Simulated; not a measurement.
Input

```yaml
crystal:
  lattice:
    - [2.5208691714, 0.0, 0.0]
    - [-1.2604345857, 2.1831367421, 0.0]
    - [0.0, 0.0, 4.1314478216]
  atoms:
    - { symbol: Ni, position: [0.3333333333, 0.6666666667, 0.25], spin: 0.688 }
    - { symbol: Ni, position: [0.6666666667, 0.3333333333, 0.75], spin: 0.688 }
hamiltonian:
  xc: pbe
  pseudopotentials:
    kind: paw
    paw:
      Ni: "pseudopotentials/Ni.paw"
basis:
  ecutwfc: 420
  fft_grid_basis: typed
kpoints:
  mp_grid: { grid: [24, 24, 13], shift: [0, 0, 0] }
magnetization:
  spin_polarized: true
scf:
  occupations: { method: fermi_dirac, width: 0.05 }
output:
  stress: true
```

Terminal output

```
Engine: dft, x86_64-unknown-linux-gnu
Pseudopotentials: kind: paw
Pseudopotential: Ni, paw, valence charge 18, recommended cutoff 420 eV (normal) 
Functional definition: PBE
  parameter kappa = 0.804
  parameter beta = 0.06672455060314922
  exchange = pbe_x(kappa = kappa, mu = beta*pi^2/3)
  correlation = pbe_c(beta = beta)
Crystal: 2 atoms, lattice volume = 22.737 Å³
Basis set: ecut = 420 eV, 451 PW (Γ)
Bands: 23, of which v1, the nominal top of the filled ones, is band 18 counted from 1 (17 counted from 0)
Symmetry: 24 space group operations
Space group: P63/mmc (ITA 194), of the structure as read, at distance tolerance 2.8e-5 Å
Magnetic group: BNS 194.263 (UNI 1493), of the structure as read, at distance tolerance 2.8e-5 Å
k-points: 427 of 7488
Non-local potential: Ni, projectors of the file, l = 0: 3, l = 1: 2, l = 2: 3, l = 3: 1
PAW form: soft (Blöchl's): semilocal exchange-correlation on the pseudo side does not see the compensation charge
PAW one-centre angular grid: Ni, 590 points (default); XC on 64 Gauss nodes
Initial density: superposition of atomic densities (chi_scale 0.1, normalization cell)
Starting moments: Σ|m| = 1.376 μB on 2 of 2 sites
Initial wavefunctions: pseudopotential atomic-orbital guess
Functional: x = pbe(κ = 0.804, μ = 0.2195149727645171), c = pbe(β = 0.06672455060314922)
iter 1 solved again at ethr=2.20e-3 eV; its pass at ethr=3.10e-3 eV (dr2=7.93e-1 eV) is discarded
SCF iter   1: F=—  HF=-11677.904864 eV  |F-HF|=—  |Δ(HF+E_count)|=         —  Δρ=8.54e-2 (↑1.74e-2 ↓8.54e-2)  dr2=7.92e-1  dr2_m=5.12e-1  M=1.764 μB ∫|m|=1.860 μB  β_m=0.30  ethr=2.20e-3  ⟨swp⟩=1.0  Hψ=99867  notcnv=0
Mixer restart at iter 1: flushing history
SCF iter   2: F=—  HF=-11677.837392 eV  |F-HF|=—  |Δ(HF+E_count)|=   6.75e-2  Δρ=3.54e-2 (↑3.54e-2 ↓2.05e-2)  dr2=2.96e-2  dr2_m=1.50e-1  M=1.632 μB ∫|m|=1.752 μB  β_m=0.35  ethr=2.20e-3  ⟨swp⟩=2.1  Hψ=30279  notcnv=0
SCF iter   3: F=—  HF=-11678.479383 eV  |F-HF|=—  |Δ(HF+E_count)|=   6.42e-1  Δρ=2.09e-2 (↑2.09e-2 ↓4.46e-3)  dr2=3.51e-2  dr2_m=2.72e-2  M=1.537 μB ∫|m|=1.679 μB  β_m=0.54  ethr=8.23e-5  ⟨swp⟩=2.4  Hψ=41691  notcnv=0  defer=27
SCF iter   4: F=—  HF=-11679.195017 eV  |F-HF|=—  |Δ(HF+E_count)|=   7.16e-1  Δρ=2.02e-2 (↑9.42e-3 ↓2.02e-2)  dr2=1.13e-1  dr2_m=8.36e-3  M=1.376 μB ∫|m|=1.551 μB  β_m=0.56  ethr=8.23e-5  ⟨swp⟩=2.9  Hψ=38756  notcnv=0  defer=46
SCF iter   5: F=—  HF=-11679.347085 eV  |F-HF|=—  |Δ(HF+E_count)|=   1.52e-1  Δρ=2.09e-3 (↑2.09e-3 ↓1.69e-3)  dr2=1.68e-4  dr2_m=6.98e-4  M=1.349 μB ∫|m|=1.528 μB  β_m=0.83  ethr=8.23e-5  ⟨swp⟩=2.3  Hψ=37550  notcnv=0  defer=131
SCF iter   6: F=—  HF=-11679.384715 eV  |F-HF|=—  |Δ(HF+E_count)|=   3.76e-2  Δρ=1.18e-3 (↑3.31e-4 ↓1.18e-3)  dr2=9.19e-5  dr2_m=1.07e-4  M=1.319 μB ∫|m|=1.506 μB  β_m=0.92  ethr=4.66e-7  ⟨swp⟩=2.7  Hψ=45959  notcnv=0  defer=156
SCF iter   7: F=—  HF=-11679.384660 eV  |F-HF|=—  |Δ(HF+E_count)|=   5.51e-5  Δρ=3.78e-4 (↑3.78e-4 ↓2.93e-4)  dr2=6.22e-5  dr2_m=4.12e-7  M=1.318 μB ∫|m|=1.506 μB  β_m=0.92  ethr=2.55e-7  ⟨swp⟩=1.5  Hψ=22433  notcnv=0  defer=156
SCF iter   8: F=—  HF=-11679.384686 eV  |F-HF|=—  |Δ(HF+E_count)|=   2.60e-5  Δρ=1.21e-4 (↑1.05e-4 ↓1.21e-4)  dr2=6.82e-6  dr2_m=1.30e-7  M=1.319 μB ∫|m|=1.506 μB  β_m=0.96  ethr=1.73e-7  ⟨swp⟩=2.1  Hψ=29311  notcnv=0  defer=156
SCF iter   9: F=—  HF=-11679.384688 eV  |F-HF|=—  |Δ(HF+E_count)|=   2.11e-6  Δρ=2.52e-5 (↑9.62e-6 ↓2.52e-5)  dr2=1.66e-7  dr2_m=1.45e-8  M=1.319 μB ∫|m|=1.506 μB  β_m=0.89  ethr=1.89e-8  ⟨swp⟩=2.0  Hψ=27758  notcnv=0  defer=156
SCF iter  10: F=-11679.384688 eV  HF=-11679.384688 eV  |F-HF|=1.06e-8  |Δ(HF+E_count)|=   4.60e-8  Δρ=5.28e-6 (↑4.38e-6 ↓5.28e-6)  dr2=1.23e-8  dr2_m=1.50e-10  M=1.319 μB ∫|m|=1.506 μB  ethr=2.78e-10  ⟨swp⟩=2.9  Hψ=68569  notcnv=0
SCF 1 converged in 10 iterations: F = -11679.384688 eV  dr2 = 1.23e-8
SCF converged after 10 iterations
Magnetization: 1.3186 μB (18.6593 up, 17.3407 down)
Absolute magnetization: 1.5075 μB (∫|ρ↑−ρ↓|, with the PAW one-centre terms)
Spin contamination: 0.0152 ħ² per cell (⟨S²⟩ above its minimum at these occupations)
Per-site moments (μB) at R_I (Å): [(0.6993380086961728, 1.039858533214544), (0.6993380086961732, 1.039858533214544)]
Free energy (F): -11679.384688 eV
Harris-Foulkes:  -11679.384688 eV  (|F-HF|=1.06e-8)
Internal energy: -11679.347933 eV  (E = F + TS)
E sigma→0 (E₀):  -11679.366310 eV
Entropy (-TS):   -0.036755 eV (-18.378 meV/atom)
Fermi energy:    17.233513 eV
--- Per-component energies (eV) ---
  E_band       = -600.052095
  E_kinetic    = 562.605654
  E_local      = -7019.803825  (includes V_loc(G=0)·N_el)
  E_nonlocal   = 1272.327817
  E_hartree    = 2927.174585
  E_xc         = -168.694177
  E_vxc        = -217.467540  (∫ρ·V_xc dr)
  E_paw        = -3260.322120  (= ΣΔE_a)
  E_vpaw       = -1052.052204  (= ΣTr[D̂ρ^β])
  E_aug_tail   = 0.000938  (compensation charges beyond the density's cutoff)
  E_ewald      = -5992.636805
  E_smearing   = -0.036755  (= −TS)
  E_closure    = 0.000000  (closes the sum)
  Σ components = -11679.384688   (vs F -11679.384688, Δ=0.00e0)
--- Stress (GPa, compression-positive) ---
       -7.249932       0.000000       0.000000
        0.000000      -7.249932       0.000000
        0.000000       0.000000      -6.759815
  P = ⅓ Tr σ = -7.0866 GPa (-70.866 kbar)
```

The PBE equation of state behind this (2 atoms in its input) needed 50 s of wall time on one thread (processor not recorded). The program was a development build.
